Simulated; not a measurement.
# Screening candidate structures of Zr2Si4GePd

Method: DFT PBE, scalar-relativistic, plane waves, PAW. Each cell gets a short relaxation within its symmetry: 420 eV, a coarse mesh through Γ, smearing of 0.2 eV, at most 16 steps to 0.08 eV/Å and 0.8 GPa. No spin polarisation. Energies are free energies per atom, good to about 0.1 eV/atom between metallic cells, end volumes are rough, and groups of ends are read at 0.1 Å.

The candidates are structure types from databases with the species swapped, cells proposed by chemical analogy and random cells on Wyckoff sites, with guessed sizes.

```csv
#,made from,sites,V start (Å³/atom)
1,proposed by analogy (Amm2),"Zr 2a, 2b; Si 2a, 2b, 2a, 2b; Ge 2b; Pd 2a",15.3
2,random sites (I4/mmm),Zr 4c; Si 8h; Ge 2b; Pd 2a,19.2
3,random sites (F-43m),"Zr 4c, 4d; Si 16e; Ge 4a; Pd 4b",16.0
4,NdBi2BrO4 cell (P4/mmm),Zr 2h; Si 4i; Ge 1a; Pd 1b,14.2
5,random sites (F-43m),"Zr 4b, 4a; Si 16e; Ge 4d; Pd 4c",16.1
6,K2SnHgSe4 cell (I-42m),Zr 4c; Si 8i; Ge 2b; Pd 2a,16.2
7,random sites (P6mm),"Zr 2b; Si 3c, 1a; Ge 1a; Pd 1a",17.6
8,proposed by analogy (Pmmn),"Zr 2b, 2a; Si 2a, 2b, 2b, 2a; Ge 2a; Pd 2b",15.3
9,random sites (F-43m),"Zr 4d, 4a; Si 16e; Ge 4b; Pd 4c",16.6
10,proposed by analogy (P4/mmm),"Zr 1d, 1a; Si 4i; Ge 1b; Pd 1c",15.3
11,random sites (P6/mmm),Zr 2c; Si 4h; Ge 1a; Pd 1b,15.5
12,proposed by analogy (Pmma),"Zr 2e, 2f; Si 2e, 2f, 2f, 2e; Ge 2f; Pd 2e",15.3
13,random sites (P6/mmm),Zr 2e; Si 4h; Ge 1b; Pd 1a,16.7
14,random sites (F-43m),"Zr 4c, 4d; Si 16e; Ge 4b; Pd 4a",15.7
15,Ba2CuHgO4 cell (P4/mmm),"Zr 2h; Si 2g, 2e; Ge 1a; Pd 1b",16.3
16,MnTl2GeTe4 cell (I-42m),Zr 4c; Si 8i; Ge 2a; Pd 2b,16.8
17,random sites (P4/mmm),"Zr 1d, 1b; Si 4i; Ge 1c; Pd 1a",15.8
18,random sites (F-43m),"Zr 4a, 4b; Si 16e; Ge 4c; Pd 4d",19.1
19,Fe2CuNiPt4 cell (P4mm),"Zr 1a, 1a; Si 1b, 1b, 1b, 1b; Ge 1a; Pd 1a",16.1
20,random sites (P4/mmm),"Zr 1a, 1d; Si 4o; Ge 1b; Pd 1c",17.5
```

Question: What does the screen give?

Answer: The lowest end has space group Pmmn (No. 59) and 17.2 Å³/atom; only candidate 8 reaches it. The lowest start before relaxing, candidate 17, ends close behind. 5 other ends lie within 0.1 eV/atom of it, so the top isn't resolved yet.

| # | E start (eV/atom) | E end (eV/atom) | end group | V end (Å³/atom) | finished | same end as |
| --- | --- | --- | --- | --- | --- | --- |
| 8 | 0.51 | 0.00 | Pmmn | 17.2 | yes | - |
| 6 | 0.59 | 0.01 | I-42m | 16.6 | yes | - |
| 16 | 0.52 | 0.01 | I-42m | 16.6 | yes | 6 |
| 12 | 0.50 | 0.04 | Pmma | 17.4 | yes | - |
| 1 | 0.51 | 0.04 | Amm2 | 17.5 | yes | - |
| 10 | 0.16 | 0.08 | P4/mmm | 16.6 | yes | - |
| 17 | 0.15 | 0.10 | P4/mmm | 16.7 | yes | - |
| 19 | 0.27 | 0.17 | P4mm | 16.9 | yes | - |
| 4 | 3.15 | 0.30 | P4/mmm | 18.2 | yes | - |
| 7 | 2.03 | 0.56 | P6mm | 20.2 | yes | - |
| 2 | 2.43 | 0.57 | I4/mmm | 19.3 | yes | - |
| 13 | 2.44 | 0.64 | P6/mmm | 21.5 | yes | - |
| 11 | 1.14 | 0.66 | P6/mmm | 19.1 | yes | - |
| 15 | 2.14 | 0.78 | P4/mmm | 24.2 | yes | - |
| 20 | 4.88 | 1.66 | P4/mmm | 33.1 | yes | - |
| 18 | 4.72 | 2.03 | F-43m | 37.4 | yes | - |
| 5 | 9.80 | 2.04 | F-43m | 37.3 | yes | 18 |
| 14 | 6.98 | 2.04 | F-43m | 37.2 | yes | 18 |
| 9 | 7.92 | 2.23 | F-43m | 38.8 | yes | - |
| 3 | 6.96 | 2.28 | F-43m | 39.1 | yes | - |

Energies count from the lowest end; groups are read at 0.1 Å. Ends are matched loosely, so a merged end can be a slightly distorted copy, and ends listed apart can be strained forms of one structure.

The runs shown took about 44 CPU minutes on Intel(R) Xeon(R) Platinum 8259CL CPU @ 2.50GHz (Skylake/Cascade Lake), a shared host. Some structure types and database cells were kept out of the candidates from the start, so a known form may be missing.
